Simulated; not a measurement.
An input:

```yaml
crystal:
  lattice:
    - [2.4570689561, 0.0, 0.0]
    - [-1.2285344781, 2.1278841348, 0.0]
    - [0.0, 0.0, 8.4335480468]
  atoms:
    - { symbol: Fe, position: [0.0, 0.0, 0.0], spin: 2.584 }
    - { symbol: Fe, position: [0.0, 0.0, 0.5], spin: 2.584 }
    - { symbol: Fe, position: [0.3333333333, 0.6666666667, 0.25], spin: 2.588 }
    - { symbol: Fe, position: [0.6666666667, 0.3333333333, 0.75], spin: 2.588 }
hamiltonian:
  xc: pbe
  pseudopotentials:
    kind: paw
    paw:
      Fe: "pseudopotentials/Fe.paw"
basis:
  ecutwfc: 420
  fft_grid_basis: typed
kpoints:
  mp_grid: { grid: [16, 16, 4], shift: [0, 0, 0] }
magnetization:
  spin_polarized: true
scf:
  occupations: { method: fermi_dirac, width: 0.05 }
  lower_state_search: "off"
output:
  stress: true
  write_density: true
  write_potential: true
  elf: true
  volumetric_format: npy
```

Output

```
Engine: dft, x86_64-unknown-linux-gnu
Pseudopotentials: kind: paw
Pseudopotential: Fe, paw, valence charge 16, recommended cutoff 420 eV (normal) 
Functional definition: PBE
  parameter kappa = 0.804
  parameter beta = 0.06672455060314922
  exchange = pbe_x(kappa = kappa, mu = beta*pi^2/3)
  correlation = pbe_c(beta = beta)
Crystal: 4 atoms, lattice volume = 44.094 Å³
Basis set: ecut = 420 eV, 839 PW (Γ)
Bands: 45, of which v1, the nominal top of the filled ones, is band 32 counted from 1 (31 counted from 0)
Symmetry: 24 space group operations
Space group: P63/mmc (ITA 194), of the structure as read, at distance tolerance 3.5e-5 Å
Magnetic group: BNS 194.263 (UNI 1493), of the structure as read, at distance tolerance 3.5e-5 Å
k-points: 90 of 1024
Non-local potential: Fe, projectors of the file, l = 0: 3, l = 1: 2, l = 2: 3, l = 3: 1
PAW form: soft (Blöchl's): semilocal exchange-correlation on the pseudo side does not see the compensation charge
PAW one-centre angular grid: Fe, 590 points (default); XC on 64 Gauss nodes
Initial density: superposition of atomic densities (chi_scale 0.1, normalization cell)
Starting moments: Σ|m| = 10.344 μB on 4 of 4 sites
Initial wavefunctions: pseudopotential atomic-orbital guess
Functional: x = pbe(κ = 0.804, μ = 0.2195149727645171), c = pbe(β = 0.06672455060314922)
iter 1 solved again at ethr=2.33e-3 eV; its pass at ethr=3.10e-3 eV (dr2=1.49e0 eV) is discarded
SCF iter   1: F=—  HF=-17920.802103 eV  |F-HF|=—  |Δ(HF+E_count)|=         —  Δρ=6.50e-2 (↑6.50e-2 ↓3.32e-2)  dr2=1.50e0  dr2_m=5.08e-1  M=8.527 μB ∫|m|=8.567 μB  β_m=0.30  ethr=2.33e-3  ⟨swp⟩=1.2  Hψ=36230  notcnv=0
SCF iter   2: F=—  HF=-17920.858215 eV  |F-HF|=—  |Δ(HF+E_count)|=   5.61e-2  Δρ=3.22e-2 (↑3.22e-2 ↓2.30e-2)  dr2=3.15e-1  dr2_m=2.04e-1  M=8.545 μB ∫|m|=8.625 μB  β_m=0.30  ethr=2.33e-3  ⟨swp⟩=2.1  Hψ=10761  notcnv=0
SCF iter   3: F=—  HF=-17920.960190 eV  |F-HF|=—  |Δ(HF+E_count)|=   1.02e-1  Δρ=3.07e-2 (↑3.07e-2 ↓3.02e-2)  dr2=1.51e0  dr2_m=1.07e-1  M=8.489 μB ∫|m|=8.609 μB  β_m=0.30  ethr=4.92e-4  ⟨swp⟩=2.3  Hψ=12788  notcnv=0  defer=186
SCF iter   4: F=—  HF=-17921.005972 eV  |F-HF|=—  |Δ(HF+E_count)|=   4.58e-2  Δρ=1.51e-2 (↑1.48e-2 ↓1.51e-2)  dr2=8.27e-2  dr2_m=7.14e-2  M=8.381 μB ∫|m|=8.535 μB  β_m=0.30  ethr=4.92e-4  ⟨swp⟩=2.0  Hψ=10054  notcnv=0  defer=485
SCF iter   5: F=—  HF=-17921.036461 eV  |F-HF|=—  |Δ(HF+E_count)|=   3.05e-2  Δρ=1.18e-2 (↑9.75e-3 ↓1.18e-2)  dr2=4.95e-3  dr2_m=4.54e-2  M=8.309 μB ∫|m|=8.492 μB  β_m=0.30  ethr=1.29e-4  ⟨swp⟩=2.3  Hψ=12503  notcnv=0  defer=583
SCF iter   6: F=—  HF=-17921.070826 eV  |F-HF|=—  |Δ(HF+E_count)|=   3.44e-2  Δρ=1.02e-2 (↑9.17e-3 ↓1.02e-2)  dr2=6.78e-4  dr2_m=3.77e-2  M=8.209 μB ∫|m|=8.418 μB  β_m=0.30  ethr=7.74e-6  ⟨swp⟩=2.3  Hψ=10468  notcnv=0  defer=584
...
SCF 1 converged in 58 iterations: F = -17921.337599 eV  dr2 = 9.20e-10
SCF converged after 58 iterations
Magnetization: 0.9221 μB (32.4610 up, 31.5390 down)
Absolute magnetization: 5.6373 μB (∫|ρ↑−ρ↓|, with the PAW one-centre terms)
Spin contamination: 1.7761 ħ² per cell (⟨S²⟩ above its minimum at these occupations)
Per-site moments (μB) at R_I (Å): [(-1.1369168998696604, 1.0135409443834595), (-1.1369168998696617, 1.0135409443834595), (1.6017207996100522, 1.0135409443834595), (1.6017207996100518, 1.0135409443834595)]
Free energy (F): -17921.337599 eV
Harris-Foulkes:  -17921.337599 eV  (|F-HF|=1.40e-9)
Internal energy: -17921.283952 eV  (E = F + TS)
E sigma→0 (E₀):  -17921.310776 eV
Entropy (-TS):   -0.053646 eV (-13.412 meV/atom)
Fermi energy:    19.332287 eV
--- Per-component energies (eV) ---
  E_band       = -813.755997
  E_kinetic    = 1408.091185
  E_local      = -8101.890542  (includes V_loc(G=0)·N_el)
  E_nonlocal   = 862.244513
  E_hartree    = 3406.800245
  E_xc         = -473.964764
  E_vxc        = -610.516825  (∫ρ·V_xc dr)
  E_paw        = -5458.100190  (= ΣΔE_a)
  E_vpaw       = -1185.289482  (= ΣTr[D̂ρ^β])
  E_aug_tail   = 0.003253  (compensation charges beyond the density's cutoff)
  E_ewald      = -9564.467652
  E_smearing   = -0.053646  (= −TS)
  E_closure    = 0.000000  (closes the sum)
  Σ components = -17921.337599   (vs F -17921.337599, Δ=0.00e0)
--- Stress (GPa, compression-positive) ---
       -3.224560       0.000000       0.000000
        0.000000      -3.224560       0.000000
        0.000000       0.000000     -13.824609
  P = ⅓ Tr σ = -6.7579 GPa (-67.579 kbar)
--- Band table (eV; the first three rows and the last of 180) ---
  k-point 0 ↑: bands = ["-68.7224", "-68.7217", "-67.1297", "-67.1289", "-34.9116", "-34.8893", "-34.4643", "-34.4643", "-34.4639", "-34.4639", "-33.1773", "-33.1509", "-32.9714", "-32.9714", "-32.9709", "-32.9709", "10.5801", "12.5818", "12.7829", "14.4738", "16.4675", "17.2219", "17.2219", "17.3161", "17.3161", "17.3270", "17.3662", "17.8451", "17.8451", "18.3487", "18.3487", "18.5124", "18.5124", "18.6733", "18.8952", "18.8952", "20.2598", "20.2598", "20.3189", "20.3189", "26.0387", "33.2402", "33.3876", "40.7732", "40.8163"]
  k-point 1 ↑: bands = ["-68.7223", "-68.7218", "-67.1296", "-67.1290", "-34.9084", "-34.8926", "-34.4642", "-34.4642", "-34.4640", "-34.4640", "-33.1734", "-33.1548", "-32.9713", "-32.9713", "-32.9710", "-32.9710", "10.7270", "11.8317", "13.5355", "14.4074", "16.6007", "17.2350", "17.2350", "17.2508", "17.3016", "17.3016", "17.4401", "17.8894", "17.8894", "18.1975", "18.1975", "18.3058", "18.6492", "18.6492", "18.8719", "18.8719", "20.2656", "20.2656", "20.3074", "20.3074", "26.7481", "30.7701", "35.9657", "40.4374", "40.8530"]
  k-point 2 ↑: bands = ["-68.7221", "-68.7221", "-67.1293", "-67.1293", "-34.9005", "-34.9005", "-34.4641", "-34.4641", "-34.4641", "-34.4641", "-33.1641", "-33.1641", "-32.9712", "-32.9712", "-32.9712", "-32.9712", "11.1568", "11.1568", "14.1366", "14.1366", "16.9694", "16.9694", "17.2677", "17.2677", "17.2677", "17.2677", "17.7165", "17.7165", "18.0149", "18.0149", "18.0149", "18.0149", "18.7925", "18.7925", "18.7925", "18.7925", "20.2837", "20.2837", "20.2837", "20.2837", "28.4937", "28.4937", "38.5349", "38.5349", "41.0622"]
  k-point 89 ↓: bands = ["-68.3532", "-68.3532", "-66.7906", "-66.7906", "-34.5187", "-34.5187", "-34.4977", "-34.4977", "-34.4466", "-34.4466", "-33.0229", "-33.0229", "-32.9698", "-32.9698", "-32.8967", "-32.8967", "15.7937", "15.7937", "16.1884", "16.1884", "16.2980", "16.2980", "16.4756", "16.4756", "16.8620", "16.8620", "17.9205", "17.9205", "18.6458", "18.6458", "19.2857", "19.2857", "19.8840", "19.8840", "20.2655", "20.2655", "24.8061", "24.8061", "26.4673", "26.4673", "26.9873", "26.9873", "29.0956", "29.0956", "31.2075"]
```

Command:

```sh
dft run input.yaml --threads 1 --pin off --max-ram 3584MiB --backend cpu --events-out ev --progress --plain --runs-dir out
```

On 1 thread of Intel(R) Xeon(R) Platinum 8259CL CPU @ 2.50GHz (Skylake/Cascade Lake) (shared host) this took about 310 s of wall time and 310 s of CPU time.
